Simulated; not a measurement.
**SbP5 and its competing phases**

Theory: DFT PBE, scalar-relativistic, plane waves, PAW. All cells share a 420 eV cutoff and Γ-centred k meshes spaced at most about 0.3 Å⁻¹ (about 0.25 or finer for metals, 2π included). No spin polarisation.

The zero of energy is the elements' standard structures at the same level; no fitted shifts are applied. The references include black phosphorus.

All energies are static (0 K, no zero-point motion). These runs have no spin–orbit coupling, which can matter for Sb. The reference form of P is held partly by dispersion forces, which this level lacks.

The competitors are the elements and 1 reference phase of this chemical system (from databases or known types: SbP), relaxed at the same level; other known phases may be missing.

The candidate was reached from: random cell.

```
Sb P
1.0
     0.00000    3.74858    3.74858
     3.74858    0.00000    3.74858
     3.74858    3.74858    0.00000
Sb P
1 5
Direct
  0.50000 0.50000 0.50000
  0.75000 0.75000 0.75000
  0.59124 0.13625 0.13625
  0.13625 0.59124 0.13625
  0.13625 0.13625 0.59124
  0.13625 0.13625 0.13625
```

Task: Is it stable, and against what?

Result: Not stable. Its formation energy is 0.791 eV/atom. The lowest competing mixture at this composition is this:

```tsv
phase	space group	source	share of atoms	ΔE_f (eV/atom)
Sb	-	element	0.1667	-0.0015
P	-	element	0.8333	-0.0005
```

The lowest database cells of Sb (-0.0015) and P (-0.0005) lie slightly below the reference, hence the non-zero entries.

The mixture lies at -0.001 eV/atom, and the candidate lies 0.79 eV/atom above it. The candidate matches no cell in the subsets of the Crystallography Open Database and the Materials Project at hand. The margin is far too high for a likely synthesis. It holds P–P units of three or more atoms (shortest 2.41 Å).
